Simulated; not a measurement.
A calculation with the unnamed code. Plane-wave DFT: natural occupations of the f shells on orthogonalised atomic orbitals at the end of the run, rising, by spin; atoms or cell relaxed as the task says.

```
cell
1.0
    -7.9476    0.0000    0.0000
    -3.9738    6.8828    0.0000
    -3.9738    2.2943   -6.5973
Na Yb S
4 4 8
Direct
  0.0000 0.5000 0.5000
  0.0000 0.0000 0.5000
  0.5000 0.5000 0.5000
  0.5000 0.0000 0.5000
  0.5000 0.0000 0.0000
  0.5000 0.5000 0.0000
  0.0000 0.0000 0.0000
  0.0000 0.5000 0.0000
  0.7588 0.2588 0.2235
  0.7588 0.7588 0.2235
  0.2588 0.2588 0.2235
  0.2588 0.7588 0.2235
  0.2412 0.7412 0.7765
  0.2412 0.2412 0.7765
  0.7412 0.7412 0.7765
  0.7412 0.2412 0.7765
```

Starting moments (μB): Yb number 1 0.8, Yb number 2 0.8, Yb number 3 0.8, Yb number 4 0.8; others 0.

| quantity | value |
| --- | --- |
| cell charge | 0 e |
| spin | collinear |
| scf start | searched state |
| lower state search | off |
| functional | PBE |
| wave cutoff | 420 eV |
| k mesh | 3, 3, 4 |
| k shift | 0, 0, 0 mesh steps |
| gaussian smearing | 0.05 eV |
| task | single point |

| hubbard element | hubbard shell | hubbard u eff (eV) |
| --- | --- | --- |
| Yb | f | 4 |

Results:

| shell atom | shell element | shell spin | shell occupation 1 (e) | shell occupation 2 (e) | shell occupation 3 (e) | shell occupation 4 (e) | shell occupation 5 (e) | shell occupation 6 (e) | shell occupation 7 (e) |
| --- | --- | --- | --- | --- | --- | --- | --- | --- | --- |
| 5 | Yb | up | 1 | 1 | 1 | 1 | 1 | 1 | 1 |
| 5 | Yb | down | 0.3 | 1 | 1 | 1 | 1 | 1 | 1 |
| 6 | Yb | up | 1 | 1 | 1 | 1 | 1 | 1 | 1 |
| 6 | Yb | down | 0.3 | 1 | 1 | 1 | 1 | 1 | 1 |
| 7 | Yb | up | 1 | 1 | 1 | 1 | 1 | 1 | 1 |
| 7 | Yb | down | 0.3 | 1 | 1 | 1 | 1 | 1 | 1 |
| 8 | Yb | up | 1 | 1 | 1 | 1 | 1 | 1 | 1 |
| 8 | Yb | down | 0.3 | 1 | 1 | 1 | 1 | 1 | 1 |

Caveats: bands were filled unevenly over the k points at some point of the run; k mesh lowers the symmetry; open f or d shells may hold a state above the lowest.

Time and hardware: the PBE+U single point behind this (16 atoms in its input) took 5.7 min on 8 threads of Arm Neoverse V2, with a peak memory of 4 GiB. Command: `dft run input.yaml --threads 8 --pin off --max-ram 14336MiB --backend cpu --events-out ev --progress --plain --runs-dir out`. The host was shared, and the program was a development build.
